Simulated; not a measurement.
ScI2 (1H layer), DFT, r2SCAN, all-electron LAPW, scalar-relativistic, on 2 threads of Arm Neoverse V2 (shared host).

Command: `dft run input.yaml --threads 2 --pin off --max-ram 4096MiB --backend cpu --events-out ev --progress --plain --runs-dir out`

```yaml
crystal:
  lattice:
    - [3.7720627084, 0.0, 0.0]
    - [-1.8860313542, 3.2667021301, 0.0]
    - [0.0, 0.0, 19.7446]
  atoms:
    - { symbol: Sc, position: [0.0, 0.0, 0.5] }
    - { symbol: I, position: [0.3333333333, 0.6666666667, 0.5948262871] }
    - { symbol: I, position: [0.3333333333, 0.6666666667, 0.4051737129] }
kpoints:
  mp_grid: { grid: [9, 9, 1] }
  band_path:
    path:
      - [0.0, 0.0, 0.0]
      - [0.5, 0.0, 0.0]
      - [0.3333333333, 0.3333333333, 0.0]
      - [0.0, 0.0, 0.0]
      - [0.0, 0.0, 0.5]
      - [0.5, 0.0, 0.5]
      - [0.3333333333, 0.3333333333, 0.5]
      - [0.0, 0.0, 0.5]
      - [0.5, 0.0, 0.5]
    npoints: 8
scf:
  occupations: { method: fermi_dirac, width: 0.03 }
hamiltonian:
  xc: r2scan
  pseudopotentials: { kind: all_electron, lapw: { basis_error: 0.001 } }
output:
  forces: true
  stress: true
  eigenvalues: true
efield:
  axis: 3
  amplitude: 0
  dipole_correction: true
```

Question: How large is the problem that the program sets up?

Answer: 12 irreducible k-points, 1673 plane waves at Γ, 37 bands.

Question: About how long does it take, and how much memory?

Answer: 33 s of wall time for 8 SCF iterations, with a peak of 0.52 GiB. Times on shared machines scatter by tens of per cent.
